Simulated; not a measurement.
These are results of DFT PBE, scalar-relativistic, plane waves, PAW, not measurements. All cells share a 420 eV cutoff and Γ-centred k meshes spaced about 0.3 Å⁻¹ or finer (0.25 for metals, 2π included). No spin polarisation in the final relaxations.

These are static total energies at zero pressure. All come from trial cells, and lower structures may exist.

Question: Order these relaxed structures of GaSe4 by energy, lowest first, with the energy over the lowest of them.
A.

```xyz
5
Lattice="3.7407 0.0000 0.0000 -1.8703 3.2395 0.0000 0.0000 0.0000 9.0358" Properties=species:S:1:pos:R:3 pbc="T T T"
Ga    0.0000    0.0000    0.0000
Se    0.0000    2.1597    7.5346
Se    0.0000    2.1597    3.6735
Se    1.8703    1.0798    1.5012
Se    1.8703    1.0798    5.3622
```

B.

```xyz
10
Lattice="5.3398 0.0000 0.0000 0.0000 5.3398 0.0000 0.0000 0.0000 9.7446" Properties=species:S:1:pos:R:3 pbc="T T T"
Ga    2.6699    2.6699    4.8723
Ga    0.0000    0.0000    0.0000
Se    4.3448    2.0205    8.7065
Se    4.6904    1.6749    3.8342
Se    0.6493    3.6648    3.8342
Se    3.3192    4.3448    1.0381
Se    1.6749    0.6493    5.9104
Se    3.6648    4.6904    5.9104
Se    0.9949    3.3192    8.7065
Se    2.0205    0.9949    1.0381
```

C.

```xyz
10
Lattice="3.7893 0.0000 0.0000 -1.8947 3.2817 0.0000 0.0000 0.0000 21.9733" Properties=species:S:1:pos:R:3 pbc="T T T"
Ga    0.0000    0.0000    1.2307
Ga    0.0000    0.0000   20.7426
Se    0.0000    2.1878    2.4122
Se    1.8947    1.0939   19.5610
Se    0.0000    2.1878   15.7126
Se    0.0000    0.0000   14.1615
Se    0.0000    0.0000    7.8118
Se    0.0000    2.1878    9.3659
Se    1.8947    1.0939   12.6074
Se    1.8947    1.0939    6.2606
```

D.

```xyz
10
Lattice="5.5555 0.0000 0.0000 0.0000 5.5555 0.0000 0.0000 0.0000 9.4661" Properties=species:S:1:pos:R:3 pbc="T T T"
Ga    0.0000    0.0000    7.0996
Ga    0.0000    0.0000    2.3665
Se    4.0419    1.5136    5.9147
Se    1.5136    4.0419    5.9147
Se    4.0419    4.0419    8.2845
Se    1.5136    1.5136    8.2845
Se    4.0419    1.5136    3.5515
Se    1.5136    4.0419    3.5515
Se    1.5136    1.5136    1.1816
Se    4.0419    4.0419    1.1816
```

Answer: C (0 meV/atom), B (22 meV/atom), D (54 meV/atom), A (140 meV/atom). Forms: C P-3m1; B P-42_1c; D P4_2/mcm; A P-3m1. Counting Se atoms around Ga (those within 1.25 times the shortest such distance or 1.15 times the sum of covalent radii): C has Ga 3; B has Ga 4; D has Ga 4; A has Ga 6. B holds Se–Se pairs (shortest 2.38 Å); D holds Se–Se pairs (shortest 2.36 Å) (bonds between like non-metal atoms; other contacts aren't counted).

No dispersion correction is applied, so the spacing and binding between layers, chains or molecules are poorly described (P-3m1 at 27.3 Å³/atom, P-42_1c, P4_2/mcm, P-3m1 at 21.9 Å³/atom), and this can change margins and order among such cells. In P-3m1 at 21.9 Å³/atom an odd number of electrons in the primitive cell allows no gap without spin; a larger cell or a magnetic state could open one. Cells relaxed within their symmetry can be saddle points. Some types were kept out of the candidates beforehand, so the set may lack a known form.

Timing: 8 of the runs behind this (PBE cell relaxation; inputs of 5 to 10 atoms) took 41 s to 4.1 min of wall time each (median 2 min), on one thread of Intel Xeon at 2.7 GHz. Launch command: `dft run input.yaml --threads 1 --pin off --max-ram 2560MiB --backend cpu --events-out ev --progress --plain --runs-dir out`. The hosts were shared, and the program was a development build.
